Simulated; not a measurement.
An input:

```yaml
crystal:
  lattice:
    - [-2.7820957227, 2.7826519123, 1.1655919913]
    - [2.7826519123, -2.7820957227, 1.1655919913]
    - [1.7004129546, 1.7004129546, -1.164573329]
  atoms:
    - { symbol: Cr, position: [2.06302e-05, 0.9999793698, 1.0] }
    - { symbol: Cr, position: [0.7499793698, 0.2500206302, 0.5] }
hamiltonian:
  xc: lda
  pseudopotentials:
    kind: paw
    paw:
      Cr: "pseudopotentials/Cr.paw"
basis:
  ecutwfc: 420
  fft_grid_basis: typed
kpoints:
  mp_grid: { grid: [17, 17, 15], shift: [0, 0, 0] }
magnetization:
  spin_polarized: false
scf:
  occupations: { method: fermi_dirac, width: 0.1 }
  lower_state_search: "off"
output:
  stress: true
  write_density: true
  write_potential: true
  elf: true
  volumetric_format: npy
```

Terminal output

```
Warning: the record states the generating functional pbe (its physics header spells it `PBE`), which answers neither for hamiltonian.xc's functional nor for the lda family's — results may be inconsistent (PPs are generated against a specific XC)
Engine: dft, aarch64-unknown-linux-gnu
Pseudopotentials: kind: paw
Pseudopotential: Cr, paw, valence charge 14, recommended cutoff 420 eV (normal) 
Functional definition: SPW92
  exchange = slater_x
  correlation = pw_c
Crystal: 2 atoms, lattice volume = 22.062 Å³
Basis set: ecut = 420 eV, 427 PW (Γ)
Bands: 18, of which v1, the nominal top of the filled ones, is band 14 counted from 1 (13 counted from 0)
Symmetry: 4 space group operations
Space group: C2/c (ITA 15), of the structure as read, at distance tolerance 2.8e-5 Å
k-points: 1152 of 4335
Non-local potential: Cr, projectors of the file, l = 0: 3, l = 1: 2, l = 2: 3, l = 3: 1
PAW form: soft (Blöchl's): semilocal exchange-correlation on the pseudo side does not see the compensation charge
PAW frozen core: Cr, regenerated for the run's functional, and the local potential with it (the file was generated under x = pbe(κ = 0.804, μ = 0.2195149727645171), c = pbe(β = 0.06672455060314922))
PAW one-centre angular grid: Cr, 590 points (default); XC on 64 Gauss nodes
Initial density: superposition of atomic densities (neutral atoms: chi_scale 0, normalization atom), corrected by the library's trained network
Initial wavefunctions: pseudopotential atomic-orbital guess
Functional: x = slater, c = lda
SCF iter   1: F=—  HF=-6645.764281 eV  |F-HF|=—  |Δ(HF+E_count)|=         —  Δρ=9.33e-3  dr2=6.11e-3  ethr=1.77e-3  ⟨swp⟩=4.0  Hψ=164799  notcnv=0
automatic band count: the SCF goes on with 22 bands, as 18 were too few: the levels above may hold too much charge
SCF iter   2: F=—  HF=-6645.762701 eV  |F-HF|=—  |Δ(HF+E_count)|=   1.58e-3  Δρ=4.66e-3  dr2=1.56e-3  ethr=2.18e-5  ⟨swp⟩=1.0  Hψ=34561  notcnv=0
SCF iter   3: F=—  HF=-6645.762413 eV  |F-HF|=—  |Δ(HF+E_count)|=   2.88e-4  Δρ=7.52e-4  dr2=4.16e-5  ethr=5.58e-6  ⟨swp⟩=1.0  Hψ=25208  notcnv=0
SCF iter   4: F=—  HF=-6645.762405 eV  |F-HF|=—  |Δ(HF+E_count)|=   7.59e-6  Δρ=1.34e-4  dr2=2.64e-6  ethr=1.48e-7  ⟨swp⟩=2.1  Hψ=41248  notcnv=0
iter 5 did not close the SCF: its close was put off for the readings that it lacked (scf_convergence_deferred on its scf_iter line)
SCF iter   5: F=-6645.762404 eV  HF=-6645.762404 eV  |F-HF|=1.67e-10  |Δ(HF+E_count)|=   5.73e-7  Δρ=2.35e-5  dr2=7.47e-8  ethr=9.42e-9  ⟨swp⟩=2.2  Hψ=33213  notcnv=0
SCF iter   6: F=-6645.762404 eV  HF=-6645.762405 eV  |F-HF|=7.71e-8  |Δ(HF+E_count)|=   5.58e-8  Δρ=1.22e-5  dr2=8.94e-8  ethr=2.67e-10  ⟨swp⟩=5.2  Hψ=119381  notcnv=0
SCF 1 converged in 6 iterations: F = -6645.762404 eV  dr2 = 8.94e-8
SCF converged after 6 iterations
Free energy (F): -6645.762404 eV
Harris-Foulkes:  -6645.762405 eV  (|F-HF|=7.71e-8)
Internal energy: -6645.705780 eV  (E = F + TS)
E sigma→0 (E₀):  -6645.734092 eV
Entropy (-TS):   -0.056624 eV (-28.312 meV/atom)
Fermi energy:    19.991958 eV
--- Per-component energies (eV) ---
  E_band       = -262.543013
  E_kinetic    = 691.573650
  E_local      = -2299.231095  (includes V_loc(G=0)·N_el)
  E_nonlocal   = 168.489972
  E_hartree    = 1009.109849
  E_xc         = -279.502386
  E_vxc        = -358.577060  (∫ρ·V_xc dr)
  E_paw        = -2283.336756  (= ΣΔE_a)
  E_vpaw       = -483.016391  (= ΣTr[D̂ρ^β])
  E_aug_tail   = 0.000657  (compensation charges beyond the density's cutoff)
  E_ewald      = -3653.539920
  E_core_change = 0.730249  (= ΣΔE_core)
  E_smearing   = -0.056624  (= −TS)
  E_closure    = 0.000000  (closes the sum)
  Σ components = -6645.762404   (vs F -6645.762404, Δ=0.00e0)
--- Stress (GPa, compression-positive) ---
       -0.140462      -0.151690      -0.040385
       -0.151690      -0.140462      -0.040385
       -0.040383      -0.040383       0.260600
  P = ⅓ Tr σ = -0.0068 GPa (-0.068 kbar)
--- Band table (eV; the first three rows and the last of 1152) ---
  k-point 0: bands = ["-51.0662", "-50.7648", "-23.2113", "-22.4835", "-22.1614", "-22.0251", "-22.0196", "-21.9580", "12.1939", "15.5507", "18.0770", "18.3032", "19.1314", "20.4175", "20.7854", "20.7962", "21.6354", "21.6699", "21.6715", "22.9236", "30.8096", "36.7348"]
  k-point 1: bands = ["-51.0598", "-50.7648", "-23.1962", "-22.5018", "-22.1873", "-22.0400", "-22.0219", "-21.9572", "12.3328", "15.6619", "18.0088", "18.2518", "19.0669", "20.4672", "20.8466", "20.8599", "21.0670", "21.6448", "21.6869", "23.6441", "30.7864", "36.1854"]
  k-point 2: bands = ["-51.0412", "-50.7654", "-23.1519", "-22.5531", "-22.2605", "-22.0791", "-22.0282", "-21.9600", "12.7376", "15.9791", "17.8222", "18.1112", "18.8878", "20.2040", "20.6214", "21.0262", "21.0408", "21.6673", "21.7260", "24.8536", "30.7186", "34.8076"]
  k-point 1151: bands = ["-50.8437", "-50.8408", "-23.1422", "-23.1364", "-22.2021", "-22.1910", "-22.0887", "-22.0869", "15.5610", "15.5925", "17.3400", "17.3443", "20.6349", "20.6904", "21.4157", "21.4238", "22.3472", "22.3623", "22.7309", "22.9028", "30.0209", "30.1557"]
```

Launched by

```sh
dft run input.yaml --threads 2 --pin off --max-ram 5120MiB --backend cpu --events-out ev --progress --plain --runs-dir out
```

On 2 threads of Arm Neoverse V1 (shared host) this took about 26 s of wall time and 46 s of CPU time.
